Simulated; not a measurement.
# LaRuO$_{3}$, a known structure type with other elements, at an estimated volume

```
Ru O La
1.0
     4.05469    0.00000    0.00000
     0.00000    4.05469    0.00000
     0.00000    0.00000    4.05469
Ru O La
1 3 1
Cartesian
  0.0000 0.0000 0.0000
  2.0273 0.0000 0.0000
  0.0000 2.0273 0.0000
  0.0000 0.0000 2.0273
  2.0273 2.0273 2.0273
```

Method: PBE, with U_eff = 1.11 eV on Ru d (all-electron-ortho-atomic projectors), collinear spin; PAW, plane waves to 420 eV, 6×6×6 Γ-centred mesh, fermi-dirac occupations (width 0.1 eV), atoms fixed.

Magnetic state (reached from a saved solution, and it need not be the lowest): Ru1 up.

(1) How is the charge shared?

(2) Describe some of the short contacts.

(3) Is the cell too large or too small?

(4) What happens at the Fermi level?

Origin: a known structure type with other elements, at an estimated volume, so it need not be a known compound.

Results:

(1) Bader charges in e: La +2.07, Ru +1.47, O -1.18. In the mean La gives up most and O takes most.

(2) Ru–O at 2.03 Å: least valence density 0.68 e/Å³ and ELF 0.12 there. La–O at 2.87 Å: least valence density 0.16 e/Å³ and ELF 0.09 there. These are pseudo-fields; inside the PAW spheres they differ from the all-electron ones.

(3) The pressure is -9.0 GPa (compression positive), so with the atoms held at these fractions the cell would first shrink.

(4) It is a metal, with about 2.8 states/eV a cell as the mean within 0.25 eV of the Fermi level, mostly Ru d (64 %) and O p (25 %).

Timing: the run behind this (5 atoms in its input) took 46 s (wall time) on one thread (processor not recorded). The program was a development build.
